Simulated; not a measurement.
Structure relaxation of MgRh

These are results of DFT PBE, scalar-relativistic, plane waves, PAW, not measurements. Cutoff 420 eV, Γ-centred k mesh, Gaussian smearing, no spin polarisation in the final step.

The start puts MgRh on the nickel arsenide structure type (P6_3/mmc, No. 194), with Mg in place of Ni, Rh in place of As, at a guessed volume.

```xyz
4
Lattice="3.5896 0.0000 0.0000 -1.7948 3.1087 0.0000 0.0000 0.0000 5.1280" Properties=species:S:1:pos:R:3 pbc="T T T"
Mg    0.0000    0.0000    0.0000
Mg    0.0000    0.0000    2.5640
Rh    0.0000    2.0725    1.2820
Rh    1.7948    1.0362    3.8460
```

Steps on the 6×6×4 mesh (4 atoms). 12 of 22 steps are shown, and the free energy counts from the last. Trial steps that were taken back and renewals of the plane-wave basis can be among the rows.

| step | ΔF (meV/atom) | V (Å³/atom) | P (GPa) |
| --- | --- | --- | --- |
| 1 | 756.0 | 14.31 | 27.05 |
| 3 | 500.5 | 16.76 | 4.39 |
| 5 | 443.0 | 17.12 | 0.18 |
| 7 | 387.6 | 16.58 | -3.07 |
| 9 | 374.4 | 15.56 | -0.14 |
| 11 | 199.1 | 15.74 | 4.76 |
| 12 | 132.2 | 15.68 | 3.67 |
| 14 | 42.0 | 15.67 | 1.03 |
| 16 | 18.2 | 15.35 | 0.57 |
| 18 | 15.6 | 15.47 | 0.26 |
| 20 | 0.4 | 15.59 | 0.41 |
| 22 | 0.0 | 15.62 | 0.05 |

A final relaxation ran on a 18×18×6 mesh. The relaxed crystal, P6_3/mmc (No. 194):

```cif
data_structure
_symmetry_space_group_name_H-M 'P6_3/mmc'
_symmetry_Int_Tables_number 194
_cell_length_a 2.9254
_cell_length_b 2.9254
_cell_length_c 8.3972
_cell_angle_alpha 90.000
_cell_angle_beta 90.000
_cell_angle_gamma 120.000
_cell_volume 62.23
loop_
_atom_site_label
_atom_site_type_symbol
_atom_site_symmetry_multiplicity
_atom_site_Wyckoff_symbol
_atom_site_fract_x
_atom_site_fract_y
_atom_site_fract_z
_atom_site_occupancy
Mg1 Mg 2 a 0.00000 0.00000 0.00000 1
Rh1 Rh 2 c 0.33333 0.66667 0.25000 1
```

```yaml
Volume_per_atom: 15.56 Å³
Density: 6.79 g/cm³
Energy_over_the_elements: -0.30 eV/atom
Gap_on_the_18×18×6_mesh: 0 eV (a metal)
```

Formation energies are uncorrected and refer to the elements' standard structures at the same level.

The final run used a 18×18×6 mesh on its 4-atom cell and 0.10 eV smearing. For metals, differences of a few meV/atom aren't resolved.

Symmetry constrained the relaxation, so the result can be a saddle point.

Cost: 3 runs of about 1.4 core-minutes in all, on Intel Xeon (Ice Lake) (shared hosts).